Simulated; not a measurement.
# Notes on a calculation: PbO-type YN

Computed with an electronic-structure code (plane waves, PAW, 420 eV cutoff): PBEsol, scalar-relativistic, no spin polarisation, Γ-centred 8×8×10 mesh, 0.05 eV Gaussian smearing; PAW files: the program's generated set soft_2.

This is a trial structure; measured cells of the compound in the Crystallography Open Database are in space group Fm-3m (rock salt).

The first cell:

```yaml
crystal:
  lattice:
    - [3.97137, 0.00000, 0.00000]
    - [0.00000, 3.97137, 0.00000]
    - [0.00000, 0.00000, 5.00426]
  atoms:
    - { symbol: Y, position: [0.50000, 0.00000, 0.23680] }
    - { symbol: Y, position: [0.00000, 0.50000, 0.76320] }
    - { symbol: N, position: [0.00000, 0.00000, 0.00000] }
    - { symbol: N, position: [0.50000, 0.50000, 0.00000] }
```

The steps in volume:

```tsv
run	level	k-mesh	kind	V (Å³/atom)	P (GPa)	E − E(final) (meV/atom)	gap on the mesh (eV)
1	PBEsol	8×8×6	cell and atoms relaxed	15.01	0.0	0.1	1.04
2	PBEsol	8×8×10	cell and atoms relaxed	15.01	0.0	0.0	1.04
```

The final structure (symmetry read at 0.01 Å). Symmetry: P4/nmm, No. 129, tetragonal system. The conventional cell has a = 4.214 Å, b = 4.214 Å, c = 3.379 Å, α = 90.00°, β = 90.00°, γ = 90.00°. Around Y (site symmetry 4mm) lie 4 N at 2.28 Å. N (site symmetry -4m2) is surrounded by 4 Y at 2.28 Å. (Shells end 15 % past the nearest neighbour.)

At the final geometry the gap, band path included, is 1.03 eV. The equation of state gives B0 = 56 GPa. Against the elements' standard states, run alike and uncorrected, the formation energy is -1.36 eV/atom. The runs in the table took roughly 2.8 core-minutes.

**Reading the result.**

Formal charges Y³⁺, N³⁻ balance and leave closed shells on every ion, so a band insulator is expected, and the gap is 1.03 eV.

Within 0.6 eV of the edges the projected states are 89 % N 2p at the top of the valence band and 66 % Y 4d at the bottom of the conduction band. The lowest excitation takes an electron from N back to Y, as in polar semiconductors.

Kohn–Sham gaps of semilocal functionals lie under measured ones, often by a third or more.
